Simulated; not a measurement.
# LuN (rocksalt): a single-point run

Wanted: a converged single-point run for LuN (rocksalt), and a check of what comes out. The structure is shown as the input types it.

Program: an electronic-structure code. Level of theory: DFT PBE, spin-orbit coupling, plane waves, PAW. These are calculated values, not measurements.

2 further runs of the same task are left out: 2 that didn't finish.

### 1 Starting point

Symmetry: Fm-3m, No. 225, cubic system. Conventional cell: a = 4.757 Å, b = 4.757 Å, c = 4.757 Å, α = 90.00°, β = 90.00°, γ = 90.00°. Lu (site symmetry m-3m) has 6 N at 2.38 Å as nearest neighbours. N (site symmetry m-3m) has 6 Lu at 2.38 Å as nearest neighbours.

Coordinates:

```
CELL_PARAMETERS angstrom
0.00000 2.37840 2.37840
2.37840 0.00000 2.37840
2.37840 2.37840 0.00000
ATOMIC_POSITIONS crystal
Lu 0.50000 0.50000 0.50000
N 0.00000 0.00000 0.00000
```

### 2 Running it

The input, input.yaml:

```yaml
crystal:
  lattice:
    - [0.0, 2.3784030831, 2.3784030831]
    - [2.3784030831, 0.0, 2.3784030831]
    - [2.3784030831, 2.3784030831, 0.0]
  atoms:
    - { symbol: Lu, position: [0.5, 0.5, 0.5] }
    - { symbol: "N", position: [0.0, 0.0, 0.0] }
basis:
  ecutwfc: 420
  ecutrho_ratio: 2
kpoints:
  mp_grid: { grid: [12, 12, 12] }
hamiltonian:
  xc: pbe
scf:
  occupations: { method: gaussian, width: 0.05 }
  max_iter: 60
output:
  forces: true
  stress: true
magnetization:
  noncollinear: true
  spin_orbit: true
```

Started as:

```sh
$ dft run input.yaml --threads 4 --pin off --max-ram 8192MiB --backend cpu --events-out ev --progress --plain --runs-dir out
```

What happens when this is run?

The program finished normally, with warnings (cutoff below recommended). Its log warns: «basis.ecutrho_ratio = 2 (ecutrho = 840 eV) is below the records' recommended 1680 eV»

In the input, basis.ecutrho_ratio is 2. What could go wrong: density grid too coarse. It still converged here, which does not make the setting sound.

To check: set basis.ecutrho_ratio to 4.

Timing: of two timed runs behind this (inputs of 2 atoms), the shorter took 5.6 s of wall time and the longer 5.8 s, on 4 threads of Arm Neoverse V1. For example: PBE single point with spin-orbit coupling, 5.6 s. The hosts were shared, and the program was a development build.
